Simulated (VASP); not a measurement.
Mn3B4, 7 atoms in the cell. Symmetry: P6/mmm, No. 191, hexagonal system. Conventional cell: a = 3.492 Å, b = 3.492 Å, c = 7.074 Å, α = 90.00°, β = 90.00°, γ = 120.00°. Mn (site symmetry 6mm) is surrounded by 1 B at 1.56 Å. Around Mn (site symmetry 6/mmm) lie 6 B at 1.75 Å and 2 Mn at 1.98 Å. B (site symmetry mmm) has 2 Mn at 1.75 Å and 4 B at 1.75 Å as nearest neighbours. Around B (site symmetry 6/mmm) lie 2 Mn at 1.56 Å. The cell was built by a generator and needn't be a form met in nature.

- Program: VASP 6.6.1
- Task: relaxation of cell and atoms
- Functional: PBE
- Potentials or basis: VASP PAW PBE potentials, release 64 (Mn_pv, B)
- Cutoff: 520 eV
- k mesh: 6 × 6 × 3
- Occupations: gaussian, width 0.15 eV
- Spin: collinear spin, ferromagnetic start
- Starting moments: [4.0, 4.0, 4.0, 0.0, 0.0, 0.0, 0.0] μB
- Further INCAR settings: PREC = Normal; ALGO = Fast; EDIFF = 0.0001; IBRION = 2; EDIFFG = -0.08; NSW = 24; ISIF = 3

Potentials or basis: VASP PAW PBE potentials, release 64 (Mn_pv, B).

Launch:

```sh
$ cat potpaw_PBE.64/Mn_pv/POTCAR potpaw_PBE.64/B/POTCAR > POTCAR
$ mpirun -np 4 vasp_std > vasp.out
```

Hardware: 4 MPI ranks on Intel(R) Xeon(R) Platinum 8488C (Sapphire Rapids), with other jobs on the host.

Task: Estimate the wall time of this run.

Result: Wall time 3.6 min on 4 MPI ranks on Intel(R) Xeon(R) Platinum 8488C (Sapphire Rapids), on a shared host, peak memory 0.19 GiB a rank. Counts: scf iterations 200, k points 14, ion steps 8.
